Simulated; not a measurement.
A trial cell of MgSe, before relaxation:

```cif
data_structure
_symmetry_space_group_name_H-M 'P 1'
_symmetry_Int_Tables_number 1
_cell_length_a 3.9259
_cell_length_b 3.9259
_cell_length_c 12.3676
_cell_angle_alpha 98.467
_cell_angle_beta 98.467
_cell_angle_gamma 87.927
_cell_volume 186.46
loop_
_atom_site_label
_atom_site_type_symbol
_atom_site_fract_x
_atom_site_fract_y
_atom_site_fract_z
_atom_site_occupancy
Mg1 Mg 0.00000 0.00000 0.50000 1
Mg2 Mg 0.00000 0.00000 0.00000 1
Mg3 Mg 0.56447 0.43553 0.75000 1
Mg4 Mg 0.43553 0.56447 0.25000 1
Se1 Se 0.44605 0.10809 0.37247 1
Se2 Se 0.89191 0.55395 0.12753 1
Se3 Se 0.55395 0.89191 0.62753 1
Se4 Se 0.10809 0.44605 0.87247 1
```

Level of theory: DFT PBE, scalar-relativistic, plane waves, PAW. Cutoff 420 eV, Gaussian smearing, Γ-centred meshes. Cell and atoms relax first on a coarse mesh and then on a converged one. In between, the cell is made exact in the group found at 0.06 Å. The steps can't lower the symmetry of their start. No spin polarisation.

A guess keeps its type if space group and coordination stay and the shape of the cell changes little (axis ratios within about 15 %, angles within 6°); the volume may change.

Problem. Does it keep its structure type, or change into something else?

Solution. It doesn't keep its type. The symmetry goes from C2/c (No. 15) to Fm-3m (No. 225), and the primitive cell from 8 to 2 atoms. The end has the rock salt type. The volume per atom shrinks by 10.4 %, from 23.3 to 20.9 Å³. The shortest distance goes from 2.43 Å (Mg–Se) to 2.75 Å (Mg–Se). Counting neighbours within 15 % of an atom's shortest distance, the start has Mg 4, Se 4 and the end Mg 6, Se 6. In detail, at the end Mg has 6 Se at 2.75 Å; Se has 6 Mg at 2.75 Å.

```xyz
2
Lattice="0.0000 2.7542 2.7542 2.7542 0.0000 2.7542 2.7542 2.7542 0.0000" Properties=species:S:1:pos:R:3 pbc="T T T"
Mg    0.0000    0.0000    0.0000
Se    2.7542    2.7542    2.7542
```

The zero of energy is the elements' standard structures at the same level; no fitted shifts are applied.

Problem. At what energy does it end?

Solution. −1.241 eV/atom. Whether it is stable depends on the other phases of the system, which aren't compared here.

The last run used an 8×8×8 mesh for its 2-atom cell and Gaussian smearing of 0.02 eV. The reference form of Se is held partly by dispersion forces, which this level lacks. A structure relaxed within its symmetry needn't be a true minimum.

Wall times, where recorded: PBE cell relaxation (3 runs, 2 to 8 atoms), 2 s to 3.9 min each; PBE single point (8 atoms), 7.7 s. They ran on one thread of Arm Neoverse V1. Launch command: `dft run input.yaml --threads 1 --pin off --max-ram 2560MiB --backend cpu --events-out ev --progress --plain --runs-dir out`. The times give a sense of scale, and aren't a controlled comparison. The hosts were shared, and the program was a development build.
